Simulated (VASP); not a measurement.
Crystal: MgSe.

```
Mg Se
1.0
     0.00000    2.97354    2.97354
     2.97354    0.00000    2.97354
     2.97354    2.97354    0.00000
Mg Se
1 1
Direct
  0.00000 0.00000 0.00000
  0.25000 0.25000 0.25000
```

The cell was built by a generator and needn't be a form met in nature.

Base run:

```yaml
Program: VASP 6.6.1
Functional: PBE
Potentials_or_basis: VASP PAW PBE potentials, release 64 (Mg, Se)
Cutoff: 520 eV
k_mesh: 6 × 6 × 6
Occupations: gaussian, width 0.01 eV
Spin: no spin polarisation
```

Its results: band gap on the k mesh 2.64 eV, direct; pressure 1.1 GPa.

The run is repeated on the same cell with these changes: functional from PBE to HSE06; k mesh from 6 × 6 × 6 to 4 × 4 × 4. What comes out?

Band gap on the k mesh 3.61 eV, direct; pressure 0.0 GPa.

Several settings changed at once, so the effect can't be laid on one alone.

Caveats: some runs use coarse meshes; the PAW data sets were made with another functional, which shifts forces and pressure a little (some runs).

Wall time of the runs with 2 atoms in the input: PBE single point, 6.2 s; HSE06 single point, 69 s. They ran on one MPI rank of Intel Xeon Platinum 8559C (Emerald Rapids). Launch command: `mpirun -np 1 vasp_std > vasp.out`. Each time covers all that its run computed. The hosts were shared with other jobs.
